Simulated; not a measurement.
**TiSb: changes ranked by their effect on the pressure**

```yaml
crystal:
  lattice:
    - [0.00000, 3.13150, 3.13150]
    - [3.13150, 0.00000, 3.13150]
    - [3.13150, 3.13150, 0.00000]
  atoms:
    - { symbol: Ti, position: [0.00000, 0.00000, 0.00000] }
    - { symbol: Sb, position: [0.25000, 0.25000, 0.25000] }
```

Atom numbers follow the list: Ti1, Sb2.

The cell was built from the zincblende type and relaxed in the same program, and has space group F-43m; it needn't be a known or the stable phase.

Spin polarisation is left out, and whether a magnetic state lies lower isn't shown here.

All numbers below come from DFT, PBE, all-electron LAPW, scalar-relativistic.

The runs use a Γ-centred 9×9×9 k mesh, Fermi–Dirac smearing of 0.05 eV, basis error target 0.5 meV/atom, no spin polarisation.

Spin–orbit coupling is off unless a change turns it on.

In this reference run the pressure is 0.0 GPa (positive in compression). Each change below is made alone, on the same k mesh, with fractional coordinates held unless an atom is moved; x, y and z are the Cartesian axes.

(1) One change shifts the pressure by -1.0 GPa. Which?
A. functional lda
B. no relativity
C. spin-orbit coupling on
D. functional r2scan
E. functional pbesol
F. volume scaled by 1.02

Answers

(1) F. The others give: functional pbesol, -2.3 GPa; no relativity, +1.3 GPa; functional r2scan, -0.6 GPa; functional lda, -4.0 GPa; spin-orbit coupling on, 0.0 GPa.

Timing: 7 timed runs behind this (inputs of 2 atoms) took 15 to 89 s of wall time each (median 20 s), on one thread (processor not recorded). Launch command: `dft run input.yaml --threads 1 --pin off --max-ram 2048MiB --backend cpu --events-out ev --progress --plain --runs-dir out`. The program was a development build.
